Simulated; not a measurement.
# LaCoO3 (Pm-3m): the equilibrium volume

At what volume is LaCoO3 (Pm-3m) free of pressure? The start comes from a prototype table, not from a measured structure.

Computed with an electronic-structure code (DFT PBE+U (U_eff = 5 eV on Co 3d), scalar-relativistic, plane waves, PAW, unless a step's input says otherwise).

3 further runs of the same task are left out: 1 that didn't finish, 2 set aside as unsound or not needed. Runs told in other sessions of the task aren't counted.

**1. Starting point**

It takes space group Pm-3m (No. 221, cubic). The conventional cell has a = 3.833 Å, b = 3.833 Å, c = 3.833 Å, α = 90.00°, β = 90.00°, γ = 90.00°. Around La (site symmetry m-3m) lie 12 O at 2.71 Å. Around Co (site symmetry m-3m) lie 6 O at 1.92 Å. O (site symmetry 4/mmm) is surrounded by 2 Co at 1.92 Å and 4 La at 2.71 Å.

Coordinates:

```cif
data_structure
_symmetry_space_group_name_H-M 'P 1'
_symmetry_Int_Tables_number 1
_cell_length_a 3.8327
_cell_length_b 3.8327
_cell_length_c 3.8327
_cell_angle_alpha 90.000
_cell_angle_beta 90.000
_cell_angle_gamma 90.000
_cell_volume 56.30
loop_
_atom_site_label
_atom_site_type_symbol
_atom_site_fract_x
_atom_site_fract_y
_atom_site_fract_z
_atom_site_occupancy
La1 La 0.00000 0.00000 0.00000 1
Co1 Co 0.50000 0.50000 0.50000 1
O1 O 0.00000 0.50000 0.50000 1
O2 O 0.50000 0.50000 0.00000 1
O3 O 0.50000 0.00000 0.50000 1
```

Starting moments: Co 4.00 μB.

**2. At the starting volume (PBE+U, 6×6×6 mesh)**

Input file input.yaml:

```yaml
crystal:
  lattice:
    - [3.83269186, 0.0, 0.0]
    - [0.0, 3.83269186, 0.0]
    - [0.0, 0.0, 3.83269186]
  atoms:
    - { symbol: La, position: [0.0, 0.0, 0.0] }
    - { symbol: Co, position: [0.5, 0.5, 0.5], spin: 4.0 }
    - { symbol: O, position: [0.0, 0.5, 0.5] }
    - { symbol: O, position: [0.5, 0.5, 0.0] }
    - { symbol: O, position: [0.5, 0.0, 0.5] }
basis:
  ecutwfc: 420
kpoints:
  mp_grid: { grid: [6, 6, 6] }
hamiltonian:
  xc: pbe
  hubbard: { sites: [{ species: Co, l: d, u_eff: 5.0 }] }
scf:
  occupations: { method: gaussian, width: 0.1 }
  lower_state_search: "off"
output:
  forces: true
  stress: true
  eigenvalues: true
  populations: true
magnetization:
  spin_polarized: true
```

Launch:

```sh
> dft run input.yaml --threads 8 --pin off --max-ram 14336MiB --backend cpu --events-out ev --progress --plain --runs-dir out
```

The log of the run:

```text
Warning: RAYON_NUM_THREADS=8 ignored (pool sized by the plan → 8); use --threads N
La: projections on atomic orbitals take those of the free atom [Kr 4d10] 4f0 5s2 5p6 5d1 6s2, of charge +0.00 (hamiltonian.pseudopotentials.projection_atoms); the dataset's partial waves leave at most 1.9e-5 of an orbital's norm unspanned inside its sphere
Co: projections on atomic orbitals take those of the free atom [Ne] 3s2 3p6 3d7 4s2, of charge +0.00 (hamiltonian.pseudopotentials.projection_atoms); the dataset's partial waves leave at most 1.4e-6 of an orbital's norm unspanned inside its sphere
O: projections on atomic orbitals take those of the free atom [He] 2s2 2p4, of charge +0.00 (hamiltonian.pseudopotentials.projection_atoms); the dataset's partial waves leave at most 1.9e-8 of an orbital's norm unspanned inside its sphere
Engine: dft, aarch64-unknown-linux-gnu
Pseudopotentials: kind: paw
Pseudopotential: La, paw, valence charge 11, recommended cutoff 420 eV (normal), La.paw
Pseudopotential: Co, paw, valence charge 17, recommended cutoff 420 eV (normal), Co.paw
Pseudopotential: O, paw, valence charge 6, recommended cutoff 420 eV (normal), O.paw
Functional definition: PBE
  parameter kappa = 0.804
  parameter beta = 0.06672455060314922
  exchange = pbe_x(kappa = kappa, mu = beta*pi^2/3)
  correlation = pbe_c(beta = beta)
Crystal: 5 atoms, lattice volume = 56.300 Å³
Basis set: ecut = 420 eV, 1141 PW (Γ), exchange–correlation on 54×54×54 points (8 copies of the dense FFT grid, shifted against one another)
Bands: 30, of which v1, the nominal top of the filled ones, is band 23 counted from 1 (22 counted from 0)
Symmetry: 48 space group operations
Space group: Pm-3m (ITA 221), of the structure as read, at distance tolerance 3.8e-5 Å
Magnetic group: BNS 221.92 (UNI 1594), of the structure as read, at distance tolerance 3.8e-5 Å
k-points: 20 of 216
Non-local potential: La, projectors of the file, l = 0: 3, l = 1: 2, l = 2: 2, l = 3: 3
Non-local potential: Co, projectors of the file, l = 0: 3, l = 1: 2, l = 2: 3, l = 3: 1
Non-local potential: O, projectors of the file, l = 0: 2, l = 1: 2, l = 2: 1
PAW form: soft (Blöchl's): semilocal exchange-correlation on the pseudo side does not see the compensation charge
PAW one-centre angular grid: La, 590 points (default); XC on 64 Gauss nodes
PAW one-centre angular grid: Co, 590 points (default); XC on 64 Gauss nodes
PAW one-centre angular grid: O, 110 points (default); XC on 64 Gauss nodes
Initial density: superposition of atomic densities (chi_scale 0.1, normalization cell, long waves kept (reshape's long-wave potential 0.00 eV rms))
Starting moments: Σ|m| = 4 μB on 1 of 5 sites
Initial wavefunctions: pseudopotential atomic-orbital guess
Functional: x = pbe(κ = 0.804, μ = 0.2195149727645171), c = pbe(β = 0.06672455060314922)
SCF iter   1: F=—  HF=-13077.518359 eV  |F-HF|=—  |Δ(HF+E_count)|=         —  Δρ=6.26e-2 (↑3.00e-2 ↓6.26e-2)  dr2=1.48e0  dr2_m=7.93e-1  M=3.402 μB ∫|m|=3.413 μB  β_m=0.30  ethr=3.10e-3  ⟨swp⟩=3.7  Hψ=4261  notcnv=0
preconditioner: auto → Kerker (q_TF=auto, 2.638 Å⁻¹)  [metal: Δε(μ)=0.017 eV  Ē_g=10.053 eV  σ=0.100 eV  W_gap=0.09  n_scr=18 (ndim 8)  ℏωp=29.7 eV  f_vac=0.000  D(μ)=5.46/eV (n_scr^D=80)]
spin=Collinear: Kerker preconditioning applied to the charge; magnetization (m = ρ↑ − ρ↓) channel mixes plain (no charge-response kernel on spin).
SCF iter   2: F=—  HF=-13077.767375 eV  |F-HF|=—  |Δ(HF+E_count)|=   2.49e-1  Δρ=3.12e-2 (↑2.64e-2 ↓3.12e-2)  dr2=3.88e-1  dr2_m=3.08e-1  M=3.423 μB ∫|m|=3.437 μB  β_m=0.30  ethr=3.10e-3  ⟨swp⟩=2.1  Hψ=2066  notcnv=0  defer=43
SCF iter   3: F=—  HF=-13078.005228 eV  |F-HF|=—  |Δ(HF+E_count)|=   2.38e-1  Δρ=2.42e-2 (↑2.22e-2 ↓2.42e-2)  dr2=1.53e-1  dr2_m=2.25e-1  M=3.353 μB ∫|m|=3.364 μB  β_m=0.30  ethr=8.43e-4  ⟨swp⟩=2.1  Hψ=1730  notcnv=0  defer=43
SCF iter   4: F=—  HF=-13078.172440 eV  |F-HF|=—  |Δ(HF+E_count)|=   1.67e-1  Δρ=2.04e-2 (↑2.04e-2 ↓1.81e-2)  dr2=1.63e-2  dr2_m=1.86e-1  M=3.237 μB ∫|m|=3.254 μB  β_m=0.30  ethr=3.33e-4  ⟨swp⟩=2.3  Hψ=2384  notcnv=0  defer=51
SCF iter   5: F=—  HF=-13078.285898 eV  |F-HF|=—  |Δ(HF+E_count)|=   1.13e-1  Δρ=3.82e-2 (↑2.53e-2 ↓3.82e-2)  dr2=1.23e-1  dr2_m=5.01e-1  M=2.819 μB ∫|m|=2.899 μB  β_m=0.30  ethr=3.54e-5  ⟨swp⟩=2.5  Hψ=2376  notcnv=0  defer=56
SCF iter   6: F=—  HF=-13078.422860 eV  |F-HF|=—  |Δ(HF+E_count)|=   1.37e-1  Δρ=3.48e-2 (↑1.98e-2 ↓3.48e-2)  dr2=1.70e-1  dr2_m=3.63e-1  M=2.750 μB ∫|m|=2.846 μB  β_m=0.30  ethr=3.54e-5  ⟨swp⟩=1.9  Hψ=1506  notcnv=0  defer=55
SCF iter   7: F=—  HF=-13078.511114 eV  |F-HF|=—  |Δ(HF+E_count)|=   8.83e-2  Δρ=3.21e-2 (↑1.57e-2 ↓3.21e-2)  dr2=2.14e-1  dr2_m=2.67e-1  M=2.686 μB ∫|m|=2.799 μB  β_m=0.30  ethr=3.54e-5  ⟨swp⟩=2.0  Hψ=1596  notcnv=0  defer=54
SCF iter   8: F=—  HF=-13078.668227 eV  |F-HF|=—  |Δ(HF+E_count)|=   1.57e-1  Δρ=5.38e-2 (↑1.71e-2 ↓5.38e-2)  dr2=1.12e0  dr2_m=5.08e-1  M=2.382 μB ∫|m|=2.577 μB  β_m=0.30  ethr=3.54e-5  ⟨swp⟩=2.1  Hψ=2127  notcnv=0  defer=57
SCF iter   9: F=—  HF=-13078.627571 eV  |F-HF|=—  |Δ(HF+E_count)|=   4.07e-2  Δρ=3.37e-2 (↑1.66e-2 ↓3.37e-2)  dr2=3.12e-1  dr2_m=2.68e-1  M=2.309 μB ∫|m|=2.554 μB  β_m=0.30  ethr=3.54e-5  ⟨swp⟩=2.2  Hψ=2531  notcnv=0  defer=59
SCF iter  10: F=—  HF=-13078.901383 eV  |F-HF|=—  |Δ(HF+E_count)|=   2.74e-1  Δρ=6.13e-2 (↑1.91e-2 ↓6.13e-2)  dr2=2.09e0  dr2_m=4.66e-1  M=2.081 μB ∫|m|=2.372 μB  β_m=0.30  ethr=3.54e-5  ⟨swp⟩=2.3  Hψ=2426  notcnv=0  defer=66
[... 16 lines left out ...]
spin-set hold released at iteration 25 (site moments' squared step at or under half its running peak, from the soft ceiling on): the magnetisation degrees of freedom join the quasi-Newton model from the next iteration; the mixer history was flushed
[... 34 lines left out ...]
iteration 58: the SCF's residuals had fallen too slowly under its mixing. It goes on by minimising its free energy, and can end on another state than longer mixing would; under `scf.algorithm: density_mixing` no SCF does so, but by `scf.convergence.dm_fallback`
[... 2 lines left out ...]
SCF iter  61: F=—  HF=-13079.134736 eV  |F-HF|=—  |Δ(HF+E_count)|=   1.91e-2  Δρ=2.74e-2 (↑2.74e-2 ↓2.07e-2)  dr2=3.28e-2  dr2_m=2.89e-1  M=0.400 μB ∫|m|=1.062 μB  ethr=1.17e-6  ⟨swp⟩=4.8  Hψ=7574  notcnv=0
SCF iter  62: F=—  HF=-13079.484620 eV  |F-HF|=—  |Δ(HF+E_count)|=   3.50e-1  Δρ=4.69e-3 (↑2.63e-3 ↓4.69e-3)  dr2=1.38e-2  dr2_m=8.41e-4  M=0.000 μB ∫|m|=0.018 μB  ethr=1.17e-6  ⟨swp⟩=6.3  Hψ=8876  notcnv=0
SCF iter  63: F=—  HF=-13079.482124 eV  |F-HF|=—  |Δ(HF+E_count)|=   2.50e-3  Δρ=1.21e-3 (↑7.79e-4 ↓1.21e-3)  dr2=1.88e-3  dr2_m=6.05e-5  M=0.000 μB ∫|m|=0.010 μB  ethr=1.17e-6  ⟨swp⟩=4.1  Hψ=7013  notcnv=0
SCF iter  64: F=—  HF=-13079.481855 eV  |F-HF|=—  |Δ(HF+E_count)|=   2.69e-4  Δρ=3.60e-4 (↑2.41e-4 ↓3.60e-4)  dr2=1.06e-4  dr2_m=1.61e-5  M=0.000 μB ∫|m|=0.007 μB  ethr=1.17e-6  ⟨swp⟩=3.1  Hψ=6505  notcnv=0
SCF iter  65: F=—  HF=-13079.481837 eV  |F-HF|=—  |Δ(HF+E_count)|=   1.73e-5  Δρ=1.05e-4 (↑2.00e-5 ↓1.05e-4)  dr2=3.90e-6  dr2_m=1.74e-6  M=0.000 μB ∫|m|=0.003 μB  ethr=2.31e-7  ⟨swp⟩=2.7  Hψ=4368  notcnv=0
SCF iter  66: F=—  HF=-13079.481839 eV  |F-HF|=—  |Δ(HF+E_count)|=   1.46e-6  Δρ=2.44e-5 (↑2.44e-5 ↓1.71e-5)  dr2=1.74e-7  dr2_m=1.60e-7  M=0.000 μB ∫|m|=0.001 μB  ethr=8.49e-9  ⟨swp⟩=2.2  Hψ=3775  notcnv=0
SCF iter  67: F=—  HF=-13079.481839 eV  |F-HF|=—  |Δ(HF+E_count)|=   8.55e-8  Δρ=7.74e-6 (↑5.40e-6 ↓7.74e-6)  dr2=3.81e-9  dr2_m=2.19e-8  M=0.000 μB ∫|m|=0.000 μB  ethr=2.17e-10  ⟨swp⟩=3.1  Hψ=4231  notcnv=0
SCF iter  68: F=—  HF=-13079.481839 eV  |F-HF|=—  |Δ(HF+E_count)|=   2.73e-8  Δρ=6.12e-7 (↑6.12e-7 ↓5.79e-7)  dr2=2.71e-10  dr2_m=9.40e-11  M=0.000 μB ∫|m|=0.000 μB  ethr=8.28e-12  ⟨swp⟩=2.2  Hψ=3515  notcnv=0
SCF iter  69: F=-13079.481839 eV  HF=-13079.481839 eV  |F-HF|=2.73e-11  |Δ(HF+E_count)|=  3.64e-12  Δρ=1.53e-7 (↑1.53e-7 ↓1.33e-7)  dr2=2.97e-11  dr2_m=4.43e-13  M=0.000 μB ∫|m|=0.000 μB  ethr=1.00e-12  ⟨swp⟩=1.1  Hψ=3079  notcnv=0
SCF iter  70: F=-13079.481839 eV  HF=-13079.481839 eV  |F-HF|=2.91e-11  |Δ(HF+E_count)|=  1.82e-12  Δρ=1.53e-7 (↑1.53e-7 ↓1.33e-7)  dr2=2.97e-11  dr2_m=4.43e-13  M=0.000 μB ∫|m|=0.000 μB  ethr=1.00e-12  ⟨swp⟩=1.1  Hψ=3079  notcnv=0
the search or the solves at the SCF's close seem to have found levels that the self-consistency loop had missed (the run counts 1). By its estimate they hold under 1e-12 electrons; where the run keeps them, the occupations were computed again with them
WARN: the starting moments were not kept: the SCF closed with an absolute magnetisation of 6.0e-7 μB, where they sum to 4 μB in size (1 site). That is at most 0.1 of that sum. Measured as dr2_m measures the in/out step, that magnetisation stands 2.6e-13 eV from none, at or under the dr2_threshold of 1.0e-7 eV: it is no larger than a step whose dr2_m would equal this threshold. The system may hold no moment; this SCF shows only that its start led to no more than that. To try another start: raise the starting moments (crystal.atoms[].spin, magnetization.per_species, magnetization.initial_magnetization, or on a non-collinear deck that types none of these the spinor_matrix: blocks that start its atoms; where the total moment is fixed, keep their sum and leave initial_magnetization as it is; typed ones take the place of any that the run laid by itself, positive ones on a crystal's lanthanoids without a Hubbard term where scf.initial_density.shell_occupations: [] is typed) or, if the notice of its spin-set hold's release reads "site moments contracting" or "site moments show no strong build", lengthen the hold (scf.mixing.spin_hold: { on: { confirm: 4 } }). Each may lead to a state that holds a moment. A second SCF, from the converged charge density, with the starting moments and any scf.initial_density.shell_occupations laid on it anew, would have followed, and was not run: the deck does not ask for one (magnetization.retry_lost_moments is false, the default). To let it run, set magnetization.retry_lost_moments: true and run the deck again, where that key's refused combinations let it; where memory then withholds it, that run's warning says so.
SCF 1 converged in 70 iterations: F = -13079.481839 eV  dr2 = 2.97e-11
SCF converged after 70 iterations
Magnetization: 0.0000 μB (23.0000 up, 23.0000 down)
Absolute magnetization: 0.0000 μB (∫|ρ↑−ρ↓|, with the PAW one-centre terms)
Spin contamination: 0.0000 ħ² per cell (⟨S²⟩ above its minimum at these occupations)
Per-site moments (μB) at R_I (Å): [(1.821703717860071e-9, 1.1179254918168489), (2.576689306697189e-7, 0.7904926961250001), (-5.853242118862043e-8, 0.7904926961250001), (-5.853242128050665e-8, 0.7904926961250001), (-5.853242117152908e-8, 0.7904926961250001)]
Free energy (F): -13079.481839 eV
Harris-Foulkes:  -13079.481839 eV  (|F-HF|=2.91e-11)
Internal energy: -13079.481839 eV  (E = F + TS)
E sigma→0 (E₀):  -13079.481839 eV
Fermi energy:    12.927304 eV
--- Per-component energies (eV) ---
  E_band       = -272.314352
  E_kinetic    = 1165.521455
  E_local      = -4997.778394  (includes V_loc(G=0)·N_el)
  E_nonlocal   = 693.056600
  E_hartree    = 2082.482126
  E_xc         = -519.674354
  E_vxc        = -635.329057  (∫ρ·V_xc dr)
  E_hubbard    = 2.266788  (on-site DFT+U / exact-exchange correction)
  E_vhub       = -13.614943  (the Hubbard potential's part of the band-sum identity)
  E_paw        = -7401.044387  (= ΣΔE_a)
  E_vpaw       = -649.141830  (= ΣTr[D̂ρ^β])
  E_aug_tail   = 0.007207  (compensation charges beyond the density's cutoff)
  E_ewald      = -4104.318878
  E_smearing   = -0.000000  (= −TS)
  E_closure    = -0.000000  (closes the sum)
  Σ components = -13079.481839   (vs F -13079.481839, Δ=0.00e0)
--- Forces (eV/Å), atoms counted from 1 ---
  atom   1  La     0.00000000    -0.00000000     0.00000000
  atom   2  Co     0.00000000    -0.00000000    -0.00000000
  atom   3  O      0.00000000    -0.00000000     0.00000000
  atom   4  O      0.00000000     0.00000000    -0.00000000
  atom   5  O      0.00000000    -0.00000000     0.00000000
  max |Σ_I F_I| component: 1.05e-28 eV/Å
--- Stress (GPa, compression-positive) ---
       -1.573670       0.000000      -0.000000
        0.000000      -1.573670       0.000000
        0.000000       0.000000      -1.573670
  P = ⅓ Tr σ = -1.5737 GPa (-15.737 kbar)
--- Band table (eV; the first three rows and the last of 40) ---
  k-point 0 ↑: bands = ["-82.2384", "-45.5023", "-45.5023", "-45.5023", "-17.9883", "-5.3638", "-3.8226", "-3.8226", "-1.5153", "-1.5153", "-1.5153", "8.8117", "8.8117", "8.8117", "9.0785", "9.0785", "9.0785", "11.0152", "11.0152", "11.0152", "12.2384", "12.2384", "12.2384", "13.5131", "13.5131", "16.0545", "16.0545", "16.9512", "17.1560", "17.1560"]
  k-point 1 ↑: bands = ["-82.2383", "-45.5025", "-45.5022", "-45.5022", "-17.9686", "-5.4370", "-3.9913", "-3.8083", "-1.4839", "-1.4839", "-1.2236", "8.4875", "8.6533", "8.6533", "8.9403", "8.9403", "9.0837", "10.6849", "11.1628", "11.1628", "11.4358", "12.1939", "12.1939", "13.5179", "14.2392", "16.3653", "16.4721", "16.9435", "17.1213", "17.1213"]
  k-point 2 ↑: bands = ["-82.2383", "-45.5030", "-45.5022", "-45.5022", "-17.9289", "-5.6520", "-4.1246", "-3.7793", "-1.4196", "-1.4196", "-0.7801", "7.9571", "8.4066", "8.4066", "8.6344", "8.6344", "9.0942", "10.1473", "10.4580", "11.3855", "11.3855", "12.1782", "12.1782", "13.5220", "15.0074", "16.6529", "16.8832", "16.9285", "17.0633", "17.0633"]
  k-point 19 ↓: bands = ["-82.2383", "-45.5031", "-45.5031", "-45.5031", "-17.7852", "-4.1681", "-4.1681", "-4.1681", "-2.1047", "-2.1047", "-2.1047", "6.1377", "7.8189", "7.8189", "7.8189", "8.3274", "8.3274", "12.2747", "12.2747", "12.2747", "12.3431", "12.3431", "12.3431", "16.8355", "16.8355", "16.8355", "17.0625", "17.2162", "17.2162", "17.2908"]
Occupation matrices written to <dir>
--- Löwdin populations: 5 sites ---
  site symbol       q [e]    m [muB]
     0     La     10.0950    -0.0000
     1     Co     15.7420     0.0000
     2      O      6.6737    -0.0000
     3      O      6.6737    -0.0000
     4      O      6.6737    -0.0000
  spilling = 0.003084 (of n_electrons = 46.000000)
```

It took 14 s on 8 threads of Arm Neoverse V1, shared host; peak memory 0.57 GiB.

In short: volume 11.260 Å³/atom, pressure -1.57 GPa, mesh gap 1.17 eV, no moment left.

[end of part 1 of 2]
